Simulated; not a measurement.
Zincblende CaSe, relaxed with r2SCAN in a PAW code. The symmetry is F-43m (No. 216, cubic); conventional cell a = 6.559 Å, 35.27 Å³ an atom. Around Ca lie 4 Se at 2.84 Å; around Se lie 4 Ca at 2.84 Å.

The axes x, y and z are those of this cell:
```yaml
crystal:
  lattice:
    - [0.00000, 3.27956, 3.27956]
    - [3.27956, 0.00000, 3.27956]
    - [3.27956, 3.27956, 0.00000]
  atoms:
    - { symbol: Ca, position: [0.00000, 0.00000, 0.00000] }
    - { symbol: Se, position: [0.25000, 0.25000, 0.25000] }
```

Unstrained: With PBE the valence top lies at Γ–K (0.72 of the way from Γ) and the conduction bottom at Γ, 3.202 eV higher; the smallest vertical gap, at Γ, is 3.300 eV. With r2SCAN the valence top lies at Γ–K (0.72 of the way from Γ) and the conduction bottom at Γ, 3.698 eV higher; the smallest vertical gap, at Γ, is 3.790 eV. HSE06 gives an indirect gap of 4.091 eV, from Γ–K (0.67 of the way from Γ) to Γ; the least direct gap is 4.174 eV at Γ. Meshes: PBE 6×6×6, r2SCAN 6×6×6, HSE06 4×4×4. Strains are changes of length per length, and xy shears are angles. After each strain the atoms were relaxed again with r2SCAN within the symmetry that the strain leaves, so tilts or polar shifts that break it weren't tested; points keep the names that they have in the unstrained zone. No spin polarisation. The prototype was imposed, so other structures may be more stable.

(1) Estimate what xy shear, engineering strain (angle) +0.5 % does to the gap.

(2) Apply epitaxial -1.5 % in the xy plane, free normal strain +2.46 %. How far does the gap move, against the unstrained cell?

(3) For epitaxial +4.0 % in the plane normal to [111], how far does the free direction move, and what happens to the gap?

(4) Estimate what uniaxial -3.0 % along z, other directions held does to the gap.

(5) Estimate what isotropic -3.0 % on every length does to the gap.

## Answers

(1) PBE: the gap goes from 3.202 to 3.194 eV (-0.008 eV). r2SCAN: the gap goes from 3.698 to 3.689 eV (-0.009 eV). The r2SCAN energy rises by 0.0 meV an atom.

(2) PBE: the gap goes from 3.202 to 3.153 eV (-0.049 eV); the edges go from Γ–K (0.72) → Γ to (0.292, 0.292, -0.406) → Γ. r2SCAN: the gap goes from 3.698 to 3.649 eV (-0.049 eV); the edges go from Γ–K (0.72) → Γ to (0.292, 0.292, -0.406) → Γ. The r2SCAN energy rises by 0.8 meV an atom.

(3) The normal strain at zero normal stress is -4.90 %, 1.22 of the in-plane strain with the sign turned. PBE: the gap goes from 3.202 to 2.917 eV (-0.285 eV); it turns from indirect (Γ–K (0.72) → Γ) to direct (Γ). r2SCAN: the gap goes from 3.698 to 3.391 eV (-0.307 eV); it turns from indirect (Γ–K (0.72) → Γ) to direct (Γ).

(4) PBE: the gap goes from 3.202 to 3.270 eV (+0.068 eV); the edges go from Γ–K (0.72) → Γ to (-0.010, 0.281, -0.292) → Γ. r2SCAN: the gap goes from 3.698 to 3.770 eV (+0.072 eV); the edges go from Γ–K (0.72) → Γ to L → Γ. The r2SCAN energy rises by 3.8 meV an atom.

(5) PBE: the gap goes from 3.202 to 3.485 eV (+0.283 eV); the edges go from Γ–K (0.72) → Γ to Γ–K (0.83) → Γ. r2SCAN: the gap goes from 3.698 to 3.908 eV (+0.210 eV); the edges go from Γ–K (0.72) → Γ to Γ–K (0.83) → X. The r2SCAN energy rises by 34.3 meV an atom.

Spin-orbit coupling is left out.

Where an edge lies off the special points, it is a point of the mesh or the k point where a search put PBE's edge or least direct gap, reused for the other functionals, whose own edges may lie a little apart.

Coordinates of k points refer to the reciprocal vectors of the primitive cell of the runs.

The meshes of the hybrids are coarse, so their gaps aren't converged to the digits shown.

Wall-clock times with 2 atoms in the input: PBE single point (6 runs), 0.92 to 2.2 s each; r2SCAN single point (6 runs), 2.2 to 4.9 s each; HSE06 single point, 17 s. They ran on 4 threads of Arm Neoverse V1. Launch command: `dft run input.yaml --threads 4 --pin off --max-ram 4608MiB --backend cpu --events-out ev --progress --plain --runs-dir out`. Each time covers all that its run computed. The hosts were shared, and the program was a development build.
